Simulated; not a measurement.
CuYS₂ as one 4-atom ordering (R-3m) on the rocksalt lattice, relaxed with r2SCAN. Space group R-3m (No. 166), trigonal; conventional cell a = 3.896 Å, c = 17.355 Å, 19.02 Å³ an atom. Cu has 6 S at 2.62 Å; Y has 6 S at 2.73 Å; S has 3 Cu at 2.62 Å and 3 Y at 2.73 Å.

The axes x, y and z are those of this cell:
```xyz
4
Lattice="1.9482 1.1248 5.7851 -1.9482 1.1248 5.7851 0.0000 -2.2496 5.7851" Properties=species:S:1:pos:R:3 pbc="T T T"
Cu    1.9482    1.1248    5.7851
Y     0.0000    0.0000    8.6777
S     0.0000    0.0000    4.4370
S     0.0000    0.0000   12.9183
```

Unstrained: With PBE the valence top lies at T and the conduction bottom at F, 1.206 eV higher; the smallest vertical gap, at F, is 1.581 eV. r2SCAN gives an indirect gap of 1.439 eV, from T to F; the least direct gap is 1.776 eV at F. HSE06 gives an indirect gap of 2.281 eV, from T to F; the least direct gap is 2.822 eV at F. Meshes: PBE 8×8×8, r2SCAN 8×8×8, HSE06 6×6×6. Strains are changes of length per length. After each strain the atoms were relaxed again with r2SCAN in this cell and within any symmetry left, so distortions that break it or need a larger cell weren't tested; points keep the names that they have in the unstrained zone. The cell comes from a prototype generator: it can be a known phase or a hypothetical one. Spin polarisation is off.

Task: Estimate what isotropic +1.5 % on every length does to the gap.

Result: PBE: the gap goes from 1.206 to 1.303 eV (+0.097 eV). r2SCAN: the gap goes from 1.439 to 1.537 eV (+0.098 eV). HSE06: the gap goes from 2.281 to 2.419 eV (+0.139 eV). The r2SCAN energy rises by 9.3 meV an atom.

Task: Estimate what uniaxial +1.5 % along x, other directions held does to the gap.

Result: PBE: the gap goes from 1.206 to 1.220 eV (+0.014 eV). r2SCAN: the gap goes from 1.439 to 1.453 eV (+0.014 eV). HSE06: the gap goes from 2.281 to 2.304 eV (+0.023 eV). The r2SCAN energy rises by 1.7 meV an atom.

Task: Apply epitaxial +2.0 % in the xy plane, free normal strain -1.83 %. How far does the gap move, against the unstrained cell?

Result: PBE: the gap goes from 1.206 to 1.362 eV (+0.156 eV). r2SCAN: the gap goes from 1.439 to 1.597 eV (+0.158 eV). HSE06: the gap goes from 2.281 to 2.467 eV (+0.186 eV). The r2SCAN energy rises by 7.1 meV an atom.

Spin-orbit coupling is left out.

Wall times with 4 atoms in the input: PBE single point (4 runs), 2.1 to 4.4 s each; r2SCAN single point (4 runs), 5.5 to 13 s each; HSE06 single point (4 runs), 1.9 to 2.5 min each. They ran on 4 threads of Arm Neoverse V2. Launch command: `dft run input.yaml --threads 4 --pin off --max-ram 4608MiB --backend cpu --events-out ev --progress --plain --runs-dir out`. The times give a sense of scale, and aren't a controlled comparison. The hosts were shared, so the times are rough. The program was a development build.
